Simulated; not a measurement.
YB3N4, ordered on the wurtzite lattice with 8 atoms a cell (no longer in that coordination), 8 atoms and 40 valence electrons in a cell of about 69 Å³, was run 6 times in a plane-wave code, each time on 4 threads of Arm Neoverse V2, on a shared host.

| run | k mesh | irreducible k | cutoff (eV) | plane waves | bands | SCF iterations | wall time | peak host memory (GiB) |
| --- | --- | --- | --- | --- | --- | --- | --- | --- |
| relaxation, PBE | 8×8×6 | 114 | 420 | 1377 | 28 | 181 | 120 s | 0.49 |
| relaxation, r2SCAN | 8×8×4 | 78 | 500 | 1733 | 28 | 50 | 53 s | 0.69 |
| bands, PBE | 10×10×6 | 172 | 420 | 1363 | 26 | 7 | 11 s | 0.53 |
| single point, r2SCAN | 10×10×6 | 172 | 500 | 1733 | 26 | 8 | 21 s | 0.77 |
| single point, HSE06 | 6×6×4 | 47 | 420 | 1363 | 26 | 18 | 120 s | 2.8 |
| single point, PBE+SOC | 10×10×6 | 172 | 420 | 1363 | 52 | 11 | 62 s | 1.4 |

The slowest run (relaxation, PBE) took about 11 times as long as the quickest (bands, PBE).

Only the levels marked +SOC include spin-orbit coupling.
